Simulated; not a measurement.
# two structures of SbPd3: a comparison of enthalpies under pressure

With the program through its Python package.

The cells in order, each with its output:

```python
import warnings

import dft as az
import numpy as np
import pandas as pd
```

```python
config = {
    "functional": "PBEsol",
    "cutoff": 460,
    "kspacing": 0.26,
    "smearing": "fermi_dirac",
    "sigma": 0.1,
}
```

```python
def reo3(a_site, b_site, a):
    return (
        az.Lattice.cubic(a)
        .space_group(221)
        .atom(a_site, [0, 0, 0])
        .atom(b_site, [0.5, 0, 0])
    )
```

```python
def cu3au(first, second, a):
    return (
        az.Lattice.cubic(a)
        .space_group(221)
        .atom(first, [0, 0, 0])
        .atom(second, [0, 0.5, 0.5])
    )
```

```python
def run_phase(name, crystal, pressure=0.0):
    calc = (
        crystal.calculation()
        .functional(config["functional"])
        .scf(lower_state_search="light")
        .basis(config["cutoff"])
        .kpoints(spacing=config["kspacing"])
        .occupations(config["smearing"], width=config["sigma"])
    )
    calc = calc.relax(force_tolerance=0.01, cell=True, pressure=pressure)
    return calc.run(threads=1, backend="cpu")


def volume_per_atom(outcome):
    return abs(np.linalg.det(outcome.lattice.cell_ang)) / len(outcome.lattice.sites)
```

```python
warnings.simplefilter("ignore", az.DeckWarning)
```

```python
phases = {}
phases["ReO3"] = reo3("Sb", "Pd", 4.39)
phases["Cu3Au"] = cu3au("Sb", "Pd", 4.03)
```

```python
pressures = [0, 5, 10, 20]
enthalpy, volume = {name: [] for name in phases}, {name: [] for name in phases}
for p in pressures:
    for name, crystal in phases.items():
        o = run_phase(name, crystal, pressure=p)
        volume[name].append(volume_per_atom(o))
        enthalpy[name].append(o.report["energy_sigma0_ev"] / len(o.lattice.sites) + p * volume[name][-1] / 160.21766)
gap = np.array(enthalpy["Cu3Au"]) - np.array(enthalpy["ReO3"])
rows = [(p, va, vb, 1000 * d) for p, va, vb, d in zip(pressures, volume["ReO3"], volume["Cu3Au"], gap)]
print(pd.DataFrame(rows, columns=["P (GPa)", "V ReO3 (A^3/atom)", "V Cu3Au (A^3/atom)", "H(Cu3Au) - H(ReO3) (meV/atom)"]).round(4).to_string(index=False))
crossings = [p0 - g0 * (p1 - p0) / (g1 - g0) for p0, p1, g0, g1 in zip(pressures, pressures[1:], gap, gap[1:]) if g0 * g1 < 0]
print("crossing near", [round(float(p), 1) for p in crossings], "GPa") if crossings else print("no crossing in this range")
```

     P (GPa)  V ReO3 (A^3/atom)  V Cu3Au (A^3/atom)  H(Cu3Au) - H(ReO3) (meV/atom)
           0            30.1712             15.8945                     -1293.8654
           5            28.0770             15.4741                     -1711.1367
          10            26.6273             15.1128                     -2086.4013
          20            24.5745             14.5157                     -2755.5017
    no crossing in this range

Caveats:
- These settings explore the input space; cutoff and mesh may be short of convergence.
- At a fixed pressure a relaxation lowers the enthalpy F + PV, while F alone can rise.
- For the metals among these phases the mesh is modest: differences between phases can be off by up to 40 meV an atom.
- Only these two structures are compared, at zero temperature and with their symmetry kept; either may be hypothetical, and another phase may be lower than both. Differences under about 40 meV an atom lie within the error of mesh and functional.
- The cells are prototypes set up for this calculation and needn't exist.
- Finished in 51 s on 1 thread of AMD EPYC 9R45 96-Core Processor (Zen 5), with other jobs on the host, peak memory 0.58 GiB.
